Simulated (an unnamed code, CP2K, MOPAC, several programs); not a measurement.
Energy against volume for an ordered 8-atom cell of BeCd₃S₄ on the zincblende lattice (P-43m), at fixed shape and fractional coordinates, computed by several methods (PBE and r2SCAN, where shown, with plane waves in the unnamed code); the cell shown is that of r2SCAN. With free coordinates or axes held, a curve is too stiff, and on another method's shape its minimum isn't the method's own volume. The symmetry is P-43m (No. 215, cubic); a = 5.616 Å in the conventional setting, 22.14 Å³ an atom. Be has 4 S at 2.16 Å; S has 1 Be at 2.16 Å and 3 Cd at 2.54 Å; Cd has 4 S at 2.54 Å. Note: simulated data, non-magnetic, for a generated structure that need not be the stable one. Energies count from each curve's lowest point; fits are third-order Birch-Murnaghan.

Space group P-43m (No. 215). a = 5.616 Å, b = 5.616 Å, c = 5.616 Å, α = 90.00°, β = 90.00°, γ = 90.00°
```csv
atom,site,symmetry,x,y,z
Be,1a,-43m,0.0000,0.0000,0.0000
S,4e,.3m,0.2216,0.2216,0.2216
Cd,3c,-42.m,0.5000,0.5000,0.0000
```

light PBE (260 eV, its own mesh), on the shape of the cell shown:

| V (Å³/atom) | E (meV/atom) |
| --- | --- |
| 20.370 | 33.56 |
| 21.255 | 3.10 |
| 22.141 | 0.00 |
| 23.027 | 22.99 |
| 23.912 | 26.73 |
| 24.798 | 17.15 |

The points scatter about a smooth fit, as a low cutoff and a light mesh can make them, so no fit is quoted.

PM7 (MOPAC), on the shape of the cell shown, as a cluster of 64 atoms at the zone centre:
```tsv
V (Å³/atom)	E (meV/atom)
19.484	225.64
20.813	63.81
22.141	0.00
23.469	7.20
24.798	67.48
```
V₀ = 22.63 Å³ an atom and B₀ = 130 GPa.

PBE/DZVP (CP2K), on the shape of the cell shown:
```
V (Å³/atom)  E (meV/atom)
     19.484        130.38
     20.813         40.93
     22.141          0.00
     23.469          9.56
     24.798         30.39
```
The points scatter about a smooth fit, so no fit is quoted.

**Question.** r2SCAN, on the shape of its own relaxed cell, gives
```
V (Å³/atom)  E (meV/atom)
     20.813         18.80
     21.477          4.39
     22.141          0.00
     22.805          4.12
     23.469         15.53
```
What equilibrium volume and bulk modulus follow?

**Answer.** V₀ = 22.13 Å³ an atom and B₀ = 69 GPa.

PBE, on the shape of its own relaxed cell:
```tsv
V (Å³/atom)	E (meV/atom)
21.196	17.91
21.873	4.33
22.549	0.00
23.226	3.52
23.902	13.72
```
V₀ = 22.57 Å³ an atom and B₀ = 62 GPa.

Wall times, where recorded: PBE single point in the unnamed code (11 runs, 8 atoms), 0.6 to 3.2 s each on 2 threads; r2SCAN single point in the unnamed code (5 runs, 8 atoms), 7.2 to 7.5 s each on 2 threads. They ran on Arm Neoverse V2. The times give a sense of scale, and aren't a controlled comparison. The hosts were shared, so the times are rough. The unnamed code was a development build.
